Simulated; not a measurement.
## Equation of state of yttrium, bcc

These are results of DFT, r2SCAN, plane waves (500 eV) with PAW, scalar-relativistic, not measurements. (PAW data from PBE, frozen cores regenerated.)

The cell is scaled uniformly from the relaxed one, with fractional coordinates and shape fixed. Energies are extrapolated to zero smearing, pressures are those at the given smearing. Magnetic state: spin not included.

```
V (Å³/atom)  E − E₀ (meV/atom)  P (GPa)
     29.680               66.2     5.95
     31.029               26.9     3.64
     32.378                5.8     1.67
     33.728                0.0    -0.01
     35.077                7.4    -1.44
     36.426               25.8    -2.66
     37.775               53.6    -3.70
```

(1) Fit a third-order Birch-Murnaghan equation.

## Answers

(1) V₀ = 33.61 Å³/atom, B₀ = 39 GPa, B₀′ = 3.1.

Timing: 7 timed runs behind this (r2SCAN equation of state) took 4.3 to 6.4 s of wall time each (median 5.8 s), on one thread of Intel Xeon Platinum 8259CL (Skylake/Cascade Lake). The hosts were shared, and the program was a development build.
